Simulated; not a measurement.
## Settings compared: YPt5

The command:

```bash
dft run input.yaml --threads 1 --pin off --max-ram 2560MiB --backend cpu --events-out ev --progress --plain --runs-dir out
```

Input:

```yaml
crystal:
  lattice:
    - [5.389856, 0.0, 0.0]
    - [-2.694928, 4.667753, 0.0]
    - [0.0, 0.0, 4.490851]
  atoms:
    - { symbol: "Y", position: [0.0, 0.0, 0.0] }
    - { symbol: Pt, position: [0.5, 0.0, 0.5] }
    - { symbol: Pt, position: [0.5, 0.5, 0.5] }
    - { symbol: Pt, position: [0.0, 0.5, 0.5] }
    - { symbol: Pt, position: [0.3333, 0.6667, 0.0] }
    - { symbol: Pt, position: [0.6666, 0.3333, 0.0] }
  symmetry: { tolerance: 0.0003 }
kpoints:
  mp_grid: { grid: [4, 4, 4], shift: [0, 0, 0] }
magnetization:
  spin_polarized: false
scf:
  occupations: { method: cold, width: 0.2966 }
hamiltonian:
  pseudopotentials: { kind: paw }
  xc: pbe
basis:
  ecutwfc: 420
output:
  forces: true
  stress: true
  eigenvalues: true
```

Origin of the cell: a known structure type with other elements, at an estimated volume, so it need not be a known compound.

Output of this run (shortened):

```
SCF iter   1: F=—  HF=-66467.795194 eV  Δρ=5.56e-3  dr2=2.01e-2
SCF iter   2: F=—  HF=-66467.798408 eV  S|Δr|=    0.00e0  Δρ=2.99e-3  dr2=7.32e-3
SCF iter   3: F=—  HF=-66467.798436 eV  S|Δr|=    0.00e0  Δρ=4.32e-4  dr2=5.90e-4
SCF iter   4: F=—  HF=-66467.798282 eV  S|Δr|=    0.00e0  Δρ=1.65e-4  dr2=5.65e-5
SCF iter   5: F=—  HF=-66467.798269 eV  S|Δr|=    0.00e0  Δρ=5.40e-5  dr2=7.84e-6
SCF iter   6: F=—  HF=-66467.798268 eV  S|Δr|=    0.00e0  Δρ=1.84e-5  dr2=1.05e-6
SCF iter   7: F=-66467.798268 eV  HF=-66467.798268 eV  S|Δr|=    0.00e0  Δρ=6.17e-6  dr2=9.62e-8
SCF 1 converged in 7 iterations: F = -66467.798268 eV  dr2 = 9.62e-8
SCF converged after 7 iterations
Stability not checked: this state was not tested for a lower state beside it, because cold or Methfessel-Paxton smearing, or corrected tetrahedra, fill the levels in a way that the test cannot read (fill_not_monotonic; […]
Free energy (F): -66467.798268 eV
Harris-Foulkes:  -66467.798268 eV  (|F-HF|=4.32e-8)
Internal energy: -66467.833542 eV  (E = F + TS)
E sigma→0 (E₀):  -66467.810026 eV
Entropy (-TS):   0.035273 eV (5.879 meV/atom)
Fermi energy:    17.947447 eV
--- Per-component energies (eV) ---
  E_band       = -1137.388854
  E_kinetic    = 3489.475288
  E_local      = -10756.927240  (includes V_loc(G=0)·N_el)
  E_nonlocal   = 1046.133913
  E_hartree    = 4147.086891
  E_xc         = -1482.543651
  E_vxc        = -1713.443717  (∫ρ·V_xc dr)
  E_paw        = -50095.117979  (= ΣΔE_a)
  E_vpaw       = -1496.819462  (= ΣTr[D̂ρ^β])
  E_aug_tail   = 0.000936  (compensation charges beyond the density's cutoff)
  E_ewald      = -12815.941699
  E_smearing   = 0.035273  (= −TS)
  Σ components = -66467.798268   (vs F -66467.798268, Δ=0.00e0)
--- Forces (eV/Å), atoms counted from 1 ---
  atom   1  Y      0.000000     0.000000     0.000000
  atom   2  Pt    -0.000000    -0.000000     0.000000
  atom   3  Pt     0.000000     0.000000     0.000000
  atom   4  Pt     0.000000     0.000000     0.000000
  atom   5  Pt     0.000000     0.000000     0.000000
  atom   6  Pt    -0.000000    -0.000000    -0.000000
  max |Σ_I F_I| component: 0.0 eV/Å
--- Stress (GPa, compression-positive) ---
       -3.680668       0.000000       0.000000
        0.000000      -3.680668       0.000000
        0.000000       0.000000      -4.223399
  P = ⅓ Tr σ = -3.8616 GPa (-38.616 kbar)
```

The same input was run again with these changes:

1. `scf.mixing.algorithm` default → msr1; `scf.mixing.beta` default → 0.7; `scf.lower_state_search` default → "off"; `hamiltonian.xc` pbe → r2scan
2. `kpoints.mp_grid.shift` [0, 0, 0] → [0.5, 0.5, 0.5]; `scf.n_extra_bands` default → 16
3. `basis.ecutwfc` 420 → "700 eV"; `scf.mixing.preconditioner` default → kerker_dos
4. `scf.convergence.dr2_threshold` default → 1.0e-16; `scf.max_iter` default → 60

```csv
run,end,SCF iterations,P (GPa),max force component (eV/Å),moment (μB),ΔE(σ→0) (meV/atom)
base,converged,7,-3.86,0.000,–,0
1,converged,9,-7.92,0.000,–,–
2,converged,7,-3.82,0.004,–,8.42
3,converged,8,-3.88,0.000,–,-1.82
4,converged,15,-3.86,0.000,–,0.00
```

Energies are compared only where functional, datasets, charge and starting cell are the same.

Caveats of the base run: no moments, though an odd count or open d shells may carry them; no spin-orbit coupling, though heavy elements are present; the k mesh is coarse if the cell is a metal; wide smearing.

Run 1: the cutoff lies below the datasets' advice.
Run 2: the k mesh keeps only part of the crystal's symmetry.

The base run ran for 3.6 s on 1 thread of Arm Neoverse V2, on a shared host, peak memory 0.39 GiB, from the program's own first density.
